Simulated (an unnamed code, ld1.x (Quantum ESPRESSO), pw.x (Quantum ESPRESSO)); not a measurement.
# Ni (Z = 28): does the PAW potential hold in the solid?

ld1.x (Quantum ESPRESSO) 7.5 input, shortened:

```
&input
   title='Ni', zed=28., rel=1, dft='PBE', iswitch=3,
   config='[Ar] 3d8 4s2 4p0'
 /
 &inputp
   pseudotype=3, lpaw=.true., tm=.true., lloc=-1, rcloc=1.25,
   nlcc=.true., new_core_ps=.true., rcore=1.40,
   which_augfun='BESSEL', rmatch_augfun=1.10
 /
6
4S  1  0   2.00   0.00  1.80  2.35  0.0
4S  1  0   0.00   0.65  1.80  2.35  0.0
4P  2  1   0.00   0.00  1.65  2.10  0.0
4P  2  1   0.00   2.85  1.65  2.10  0.0
3D  3  2   8.00   0.00  1.30  1.45  0.0
3D  3  2   0.00   3.05  1.30  1.45  0.0
 &test
   configts(1)='3d8 4s2 4p0'
 /
```

Crystal test: fcc Ni in pw.x 7.5, no spin, 16³ k-points, Fermi–Dirac smearing 0.01 Ry, cutoffs 110/880 Ry. The reference is all-electron LAPW (unnamed code) with the same functional, mesh and smearing; V0 and B0 come from Birch–Murnaghan fits to the pressures at five volumes. Errors are pseudo minus all-electron; Δ is the rms difference of the E(V) curves that follow from these fits, minima aligned, over ±6 % about the mean V0. Mesh and smearing are coarse, so the numbers serve the comparison and aren't converged zero-temperature values; the lattice is a test structure that the element need not adopt. Spin polarisation and strong correlation are left out, which matters for this element.

All-electron: a0 = 3.517 Å (V0 = 10.88 Å³/atom), B0 = 198.9 GPa.

Task: How far does the potential miss the all-electron equation of state?

Result: converged, but broken (pressure over 100 GPa off). The pressure does not cross zero within the volumes sampled, so no fit is given. Note: ghost state, extra bound levels that the all-electron valence spectrum of the same l lacks: s at -59.9 eV. A true bound ghost makes a file unfit for plane-wave use. Atomic configuration tests: 1 of 7 tests not solved or not reliable. A pressure error of this size marks a broken potential; the numbers have no physical meaning.

| V (Å³/atom) | P all-electron (GPa) | P pseudo (GPa) |
| --- | --- | --- |
| 10.360 | 10.94 | 183.05 |
| 10.632 | 4.80 | 168.01 |
| 10.905 | -0.50 | 154.17 |
| 11.178 | -5.07 | 141.87 |
| 11.450 | -9.00 | 130.77 |

Task: At the middle volume, how do free energy and pressure move when the wave cutoff is lowered (ecutrho held at 880 Ry)?

Result:

| cutoff (Ry) | shift of F (meV/atom) | shift of P (GPa) |
| --- | --- | --- |
| 50 | +5891.1 | -283.18 |
| 66 | +1181.3 | -72.43 |
| 88 | +102.0 | -9.75 |

Input at the middle volume:

```
&control
  calculation='scf', prefix='x', pseudo_dir='./', outdir='./tmp', tstress=.true., disk_io='none'
/
&system
  ibrav=0, nat=1, ntyp=1, ecutwfc=110, ecutrho=880, nbnd=12,
  occupations='smearing', smearing='fd', degauss=0.01
/
&electrons
  conv_thr=1e-09, mixing_beta=0.4, electron_maxstep=70
/
ATOMIC_SPECIES
Ni 1.0 Ni.UPF
CELL_PARAMETERS angstrom
  0.00000000 1.76007791 1.76007791
  1.76007791 0.00000000 1.76007791
  1.76007791 1.76007791 0.00000000
ATOMIC_POSITIONS crystal
Ni 0.0000 0.0000 0.0000
K_POINTS automatic
16 16 16 0 0 0
```

```bash
pw.x < Ni.scf.in > Ni.scf.out
```

Lines of the output:

```
Message from routine setup:
     using ibrav=0 with symmetry is DISCOURAGED, use correct ibrav instead
     lattice parameter (alat)  =       4.7038  a.u.
     unit-cell volume          =      73.5906 (a.u.)^3
     number of electrons       =        10.00
     number of Kohn-Sham states=           12
     kinetic-energy cutoff     =     110.0000  Ry
     charge density cutoff     =     880.0000  Ry
     scf convergence threshold =      1.0E-09
     Exchange-correlation= SLA  PW   PBX  PBC
     number of k points=   145  Fermi-Dirac smearing, width (Ry)=  0.0100
     iteration #  1     ecut=   110.00 Ry     beta= 0.40
     total energy              =    -195.29737431 Ry
     estimated scf accuracy    <       2.99739470 Ry
     iteration #  2     ecut=   110.00 Ry     beta= 0.40
     total energy              =    -201.22642897 Ry
     estimated scf accuracy    <       7.48987326 Ry
     iteration #  3     ecut=   110.00 Ry     beta= 0.40
     total energy              =    -205.15509013 Ry
     estimated scf accuracy    <       4.93423363 Ry
     iteration #  4     ecut=   110.00 Ry     beta= 0.40
     total energy              =    -206.77687544 Ry
     estimated scf accuracy    <       0.82375076 Ry
     iteration #  5     ecut=   110.00 Ry     beta= 0.40
     negative rho (up, down):  3.963E-02 0.000E+00
     total energy              =    -206.73303676 Ry
     estimated scf accuracy    <       1.13086639 Ry
     iteration #  6     ecut=   110.00 Ry     beta= 0.40
     negative rho (up, down):  6.237E-02 0.000E+00
     total energy              =    -214.00781799 Ry
     estimated scf accuracy    <       2.18178786 Ry
     iteration #  7     ecut=   110.00 Ry     beta= 0.40
     total energy              =    -212.59672948 Ry
     estimated scf accuracy    <       2.56936088 Ry
     iteration #  8     ecut=   110.00 Ry     beta= 0.40
     total energy              =    -211.82436354 Ry
     estimated scf accuracy    <       0.25138943 Ry
     [... 11 iterations left out ...]
     iteration # 20     ecut=   110.00 Ry     beta= 0.40
     total energy              =    -213.53792432 Ry
     estimated scf accuracy    <       0.00028053 Ry
     iteration # 21     ecut=   110.00 Ry     beta= 0.40
     total energy              =    -213.53729308 Ry
     estimated scf accuracy    <       0.00030844 Ry
     iteration # 22     ecut=   110.00 Ry     beta= 0.40
     total energy              =    -213.53759740 Ry
     estimated scf accuracy    <       0.00040919 Ry
     iteration # 23     ecut=   110.00 Ry     beta= 0.40
     c_bands:  2 eigenvalues not converged
     total energy              =    -213.53790260 Ry
     estimated scf accuracy    <       0.00000710 Ry
     iteration # 24     ecut=   110.00 Ry     beta= 0.40
     total energy              =    -213.53801140 Ry
     estimated scf accuracy    <       0.00000082 Ry
     iteration # 25     ecut=   110.00 Ry     beta= 0.40
     total energy              =    -213.53807416 Ry
     estimated scf accuracy    <       0.00000006 Ry
     iteration # 26     ecut=   110.00 Ry     beta= 0.40
     c_bands:  2 eigenvalues not converged
     total energy              =    -213.53808288 Ry
     estimated scf accuracy    <          3.9E-09 Ry
     iteration # 27     ecut=   110.00 Ry     beta= 0.40
     c_bands:  1 eigenvalues not converged
     the Fermi energy is    17.0722 ev
!    total energy              =    -213.53808295 Ry
     estimated scf accuracy    <          2.7E-10 Ry
     smearing contrib. (-TS)   =       0.00000000 Ry
     convergence has been achieved in  27 iterations
          total   stress  (Ry/bohr**3)                   (kbar)     P=     1541.73
     Message from routine punch:
     Nothing written, as per user request (disk_io='none')
```

The 8 pw.x runs together took about 13 min on one core of a shared server CPU.
